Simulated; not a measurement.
**7 guesses for MgSi2N2 and where they end**

Level of theory: DFT PBE, scalar-relativistic, plane waves, PAW. All cells share a 420 eV cutoff and Γ-centred k meshes spaced at most about 0.3 Å⁻¹ (about 0.25 or finer for metals, 2π included). No spin polarisation in the final relaxations.

Each guess was relaxed in cell and atoms at zero pressure, within the symmetry of its start. Temperature and zero-point effects are left out. Coordination counts N atoms around Mg and Si (those within 1.25 times the shortest such distance or 1.15 times the sum of covalent radii; the shortest distance is added where it is long for a bond).

```
guess      made from  start group  V start (Å³/atom)  end group  V end (Å³/atom)  coordination at the end  gap on mesh (eV)  E over the lowest end (meV/atom)
    1  EuCo2Si2 type       I4/mmm               12.8     I4/mmm             13.2               Mg 2, Si 4                 0                               661
    2  Nd2AlNi2 type         Immm               14.6       Immm             12.9               Mg 4, Si 4              0.05                               719
    3    random cell       P6/mmm               15.6     P6/mmm             12.6    Mg 6 from 2.7 Å, Si 2                 0                               779
    4  SrSi2Pd2 type       I4/mmm               13.8     I4/mmm             14.7    Mg 8 from 3.5 Å, Si 4                 0                               508
    5    random cell        P-3m1               13.0      P-3m1             13.9               Mg 6, Si 1                 0                               314
    6    random cell         R-3m               15.2          ?                ?                        ?                 ?                                 ?
    7    random cell         Cmmm               14.3       Cmmm             14.8               Mg 4, Si 2                 0                                 0
```

Guess 6 as it starts:

```cif
data_structure
_symmetry_space_group_name_H-M 'P 1'
_symmetry_Int_Tables_number 1
_cell_length_a 4.2401
_cell_length_b 4.2401
_cell_length_c 4.2401
_cell_angle_alpha 91.543
_cell_angle_beta 91.543
_cell_angle_gamma 91.543
_cell_volume 76.15
loop_
_atom_site_label
_atom_site_type_symbol
_atom_site_fract_x
_atom_site_fract_y
_atom_site_fract_z
_atom_site_occupancy
Mg1 Mg 0.00000 0.00000 0.00000 1
Si1 Si 0.59840 0.59840 0.59840 1
Si2 Si 0.40160 0.40160 0.40160 1
N1 N 0.24748 0.24748 0.24748 1
N2 N 0.75252 0.75252 0.75252 1
```

Question: Fill in the missing row: what does this guess relax into, and where does it rank?

Answer: It ends in space group R-3m (No. 166), with a = 6.075 Å, c = 10.431 Å, 22.2 Å³/atom and a gap of 1.82 eV. It lies 0.97 eV/atom over the lowest end, above guess 3 and so the highest of the set. Counting N atoms around Mg and Si, this end has Mg 2, Si 1 and the lowest (guess 7) has Mg 4, Si 2. The lowest (guess 7) holds Si–Si nets (shortest 2.33 Å); in this end the shortest Si–Si distance is 3.35 Å.

```cif
data_structure
_symmetry_space_group_name_H-M 'R-3m:H'
_symmetry_Int_Tables_number 166
_cell_length_a 6.0749
_cell_length_b 6.0749
_cell_length_c 10.4310
_cell_angle_alpha 90.000
_cell_angle_beta 90.000
_cell_angle_gamma 120.000
_cell_volume 333.38
loop_
_atom_site_label
_atom_site_type_symbol
_atom_site_symmetry_multiplicity
_atom_site_Wyckoff_symbol
_atom_site_fract_x
_atom_site_fract_y
_atom_site_fract_z
_atom_site_occupancy
Mg1 Mg 3 a 0.00000 0.00000 0.00000 1
Si1 Si 6 c 0.33333 0.66667 0.32727 1
N1 N 6 c 0.33333 0.66667 0.85354 1
```

Formation energies are uncorrected and refer to the elements' standard structures at the same level (N₂ as a molecule).

Question: Is the lowest end bound against the elements?

Answer: Yes: its formation energy is −0.43 eV/atom. Whether it is stable depends on the other phases of the system, which aren't compared here.

Weakly bound directions are ill-defined at this level, which has no dispersion term (Immm, R-3m), and this can change margins and order among such cells. Kohn–Sham gaps at this level usually fall short of measured ones. A magnetic state wasn't ruled out in cells without spin, among them R-3m. Cells relaxed within their symmetry can be saddle points. A lower structure may well exist outside this small set. Some structure types and database cells were kept out of the candidates from the start, so a known form may be missing.

Guess 6 ends as linear Si–N–Mg–N–Si units, in effect Mg²⁺ between two SiN⁻ anions that are valence-isoelectronic with cyanide. This closed-shell count accounts for the 1.82 eV gap, but a gap is no sign of low energy here. Silicon forms π bonds to nitrogen poorly and gains more from several σ bonds, while two-coordinate Mg gives up much of its electrostatic stabilisation. The lowest end instead puts silicon's remaining valence electrons into Si–Si bonds, which probably explains much of its advantage. The number of N neighbours around Si does not set the order by itself: guess 5, with one, lies below guesses 1, 2 and 4, with four.

Set against the formation energy of −0.43 eV/atom, only guesses 7 and 5 are bound relative to the elements; the molecular end is not. Even for guess 7, the decisive test is disproportionation into MgSiN2 and silicon, since tetrahedral Si(IV) is the usual state of silicon in nitrides.

Run times: 7 of the runs behind this (PBE cell relaxation; inputs of 5 atoms) took 17 s to 6.4 min of wall time each (median 2.4 min), on one thread of AMD EPYC (Zen 3). Launch command: `dft run input.yaml --threads 1 --pin off --max-ram 2560MiB --backend cpu --events-out ev --progress --plain --runs-dir out`. The hosts were shared with other jobs. The program was a development build.
